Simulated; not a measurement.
input.yaml

```yaml
crystal:
  lattice:
    - [3.2082794655, 0.0, 0.0]
    - [-1.6041397327, 2.7784515196, 0.0]
    - [0.0, 0.0, 5.1287730932]
  atoms:
    - { symbol: Zr, position: [0.3333333333, 0.6666666667, 0.25] }
    - { symbol: Zr, position: [0.6666666667, 0.3333333333, 0.75] }
hamiltonian:
  xc: revpbe
  pseudopotentials:
    kind: paw
    paw:
      Zr: "pseudopotentials/Zr.paw"
basis:
  ecutwfc: 420
  fft_grid_basis: typed
kpoints:
  mp_grid: { grid: [18, 18, 10], shift: [0, 0, 0] }
magnetization:
  spin_polarized: false
scf:
  occupations: { method: fermi_dirac, width: 0.1 }
output:
  stress: true
```

and its output:

```
Engine: dft, x86_64-unknown-linux-gnu
Pseudopotentials: kind: paw
Pseudopotential: Zr, paw, valence charge 12, recommended cutoff 420 eV (normal) 
Functional definition: revPBE
  parameter kappa = 1.245
  parameter beta = 0.06672455060314922
  exchange = pbe_x(kappa = kappa, mu = beta*pi^2/3)
  correlation = pbe_c(beta = beta)
Crystal: 2 atoms, lattice volume = 45.718 Å³
Basis set: ecut = 420 eV, 905 PW (Γ)
Bands: 16, of which v1, the nominal top of the filled ones, is band 12 counted from 1 (11 counted from 0)
Symmetry: 24 space group operations
Space group: P63/mmc (ITA 194), of the structure as read, at distance tolerance 3.6e-5 Å
k-points: 222 of 3240
Non-local potential: Zr, projectors of the file, l = 0: 3, l = 1: 2, l = 2: 2, l = 3: 2
PAW form: soft (Blöchl's): semilocal exchange-correlation on the pseudo side does not see the compensation charge
PAW frozen core: Zr, regenerated for the run's functional, and the local potential with it (the file was generated under x = pbe(κ = 0.804, μ = 0.2195149727645171), c = pbe(β = 0.06672455060314922))
PAW one-centre angular grid: Zr, 590 points (default); XC on 64 Gauss nodes
Initial density: superposition of atomic densities (neutral atoms: chi_scale 0, normalization atom), corrected by the library's trained network
Initial wavefunctions: pseudopotential atomic-orbital guess
Functional: x = revpbe(κ = 1.245, μ = 0.2195149727645171), c = pbe(β = 0.06672455060314922)
SCF iter   1: F=—  HF=-8377.409347 eV  |F-HF|=—  |Δ(HF+E_count)|=         —  Δρ=2.94e-3  dr2=1.33e-3  ethr=1.77e-3  ⟨swp⟩=4.8  Hψ=15065  notcnv=0
SCF iter   2: F=—  HF=-8377.409155 eV  |F-HF|=—  |Δ(HF+E_count)|=   1.93e-4  Δρ=1.80e-3  dr2=5.70e-4  ethr=5.55e-6  ⟨swp⟩=2.7  Hψ=7785  notcnv=0
SCF iter   3: F=—  HF=-8377.409703 eV  |F-HF|=—  |Δ(HF+E_count)|=   5.48e-4  Δρ=2.90e-4  dr2=3.13e-5  ethr=2.38e-6  ⟨swp⟩=2.9  Hψ=6296  notcnv=0
SCF iter   4: F=—  HF=-8377.409697 eV  |F-HF|=—  |Δ(HF+E_count)|=   6.23e-6  Δρ=1.14e-4  dr2=5.12e-6  ethr=1.30e-7  ⟨swp⟩=2.7  Hψ=5591  notcnv=0
iter 5 did not close the SCF: its close was put off for the readings that it lacked (scf_convergence_deferred on its scf_iter line)
SCF iter   5: F=-8377.409697 eV  HF=-8377.409697 eV  |F-HF|=1.58e-9  |Δ(HF+E_count)|=   3.54e-7  Δρ=1.68e-5  dr2=7.78e-8  ethr=2.14e-8  ⟨swp⟩=2.8  Hψ=6947  notcnv=0
SCF iter   6: F=-8377.409697 eV  HF=-8377.409697 eV  |F-HF|=1.30e-9  |Δ(HF+E_count)|=   1.41e-8  Δρ=3.59e-6  dr2=4.34e-9  ethr=3.24e-10  ⟨swp⟩=2.0  Hψ=13127  notcnv=0
SCF 1 converged in 6 iterations: F = -8377.409697 eV  dr2 = 4.34e-9
SCF converged after 6 iterations
Free energy (F): -8377.409697 eV
Harris-Foulkes:  -8377.409697 eV  (|F-HF|=1.30e-9)
Internal energy: -8377.341407 eV  (E = F + TS)
E sigma→0 (E₀):  -8377.375552 eV
Entropy (-TS):   -0.068290 eV (-34.145 meV/atom)
Fermi energy:    14.340898 eV
--- Per-component energies (eV) ---
  E_band       = -184.777503
  E_kinetic    = 666.405052
  E_local      = -1235.382038  (includes V_loc(G=0)·N_el)
  E_nonlocal   = 159.984011
  E_hartree    = 383.104194
  E_xc         = -323.741064
  E_vxc        = -381.864043  (∫ρ·V_xc dr)
  E_paw        = -5917.582224  (= ΣΔE_a)
  E_vpaw       = -160.127330  (= ΣTr[D̂ρ^β])
  E_aug_tail   = 0.000050  (compensation charges beyond the density's cutoff)
  E_ewald      = -2110.017625
  E_core_change = -0.111763  (= ΣΔE_core)
  E_smearing   = -0.068290  (= −TS)
  E_closure    = 0.000000  (closes the sum)
  Σ components = -8377.409697   (vs F -8377.409697, Δ=0.00e0)
--- Stress (GPa, compression-positive) ---
        3.800939      -0.000000       0.000000
        0.000000       3.800939       0.000000
        0.000000       0.000000       4.212466
  P = ⅓ Tr σ = 3.9381 GPa (39.381 kbar)
```

Run time: the revPBE equation of state behind this (2 atoms in its input) took 11 s on one thread (processor not recorded). The program was a development build.
